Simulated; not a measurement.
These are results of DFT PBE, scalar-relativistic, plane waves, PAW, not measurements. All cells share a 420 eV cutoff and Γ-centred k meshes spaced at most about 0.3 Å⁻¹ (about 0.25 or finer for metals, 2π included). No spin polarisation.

All energies are static (0 K, no zero-point motion).

Two relaxed structures of Zr3TiB4:

1.

```
CELL_PARAMETERS angstrom
3.19114 0.00000 0.00000
0.00000 3.47510 0.00000
0.00000 0.00000 9.26548
ATOMIC_POSITIONS crystal
Zr 0.50000 0.00000 0.13491
Zr 0.00000 0.50000 0.36122
Zr 0.50000 0.50000 0.65322
Ti 0.00000 0.00000 0.86095
B 0.00000 0.50000 0.03852
B 0.50000 0.50000 0.93624
B 0.00000 0.00000 0.55812
B 0.50000 0.00000 0.45682
```

2.

```
CELL_PARAMETERS angstrom
4.95834 0.00000 0.00000
0.00000 3.20366 0.00000
-0.12416 0.00000 6.49187
ATOMIC_POSITIONS crystal
Zr 0.87634 0.50000 0.17075
Zr 0.63150 0.50000 0.68162
Zr 0.37567 0.00000 0.32496
Ti 0.13526 0.00000 0.81627
B 0.57029 0.00000 0.97121
B 0.39700 0.50000 0.02265
B 0.09583 0.50000 0.53505
B 0.91811 0.00000 0.47749
```

**Question.** Which form is favoured at zero pressure, and by what margin per atom?

**Answer.** They are level within the accuracy (under 1 meV/atom apart). Cell 1 has space group Pmm2 (No. 25), 12.8 Å³/atom and no gap on its mesh; cell 2 has space group Pm (No. 6), 12.9 Å³/atom and no gap. Counting B atoms around Ti and Zr (those within 1.25 times the shortest such distance or 1.15 times the sum of covalent radii, 1.27 where that leaves under three; a plus sign parts nearer from farther groups; a slash parts the counts of unlike sites), cell 1 has Zr 6+1/7, Ti 6+1 and cell 2 has Zr 6+1/7, Ti 6. Cell 1 and cell 2 both hold B–B chains. In cell 1, Zr on its first site has 6 B at 2.52–2.53 Å, 1 B at 2.98 Å, 2 Ti at 3.00 Å and 6 Zr at 3.16–3.19 Å; Ti has 6 B at 2.39–2.46 Å, 1 B at 2.81 Å and 6 Zr at 3.00–3.04 Å; B on its first site is surrounded by 2 B at 1.86 Å, 2 Ti at 2.39 Å and 4 Zr at 2.52 Å; 5 more sites not described. In cell 2, Zr on its first site has 6 B at 2.54–2.58 Å, 1 B at 2.77 Å, 7 Zr at 3.10–3.38 Å and 2 Ti at 3.10 Å; around Ti lie 6 B at 2.36–2.45 Å, 1 B at 2.99 Å, 6 Zr at 3.08–3.10 Å, 2 Ti at 3.20 Å and 2 Zr at 3.43–3.49 Å; B on its first site is surrounded by 2 B at 1.85 Å, 1 Ti at 2.36 Å and 5 Zr at 2.49–2.54 Å; 5 more sites not described. Both come from invented guesses. The lowest form computed isn't among them: it has space group P-6m2 (No. 187), 13.0 Å³/atom and lies 43 meV/atom below the best shown.

The k mesh leaves some 4 meV/atom of noise in the energy of each metallic cell. Cells relaxed within their symmetry can be saddle points. Some candidate types were left out of the draw beforehand, so a known form may be missing.
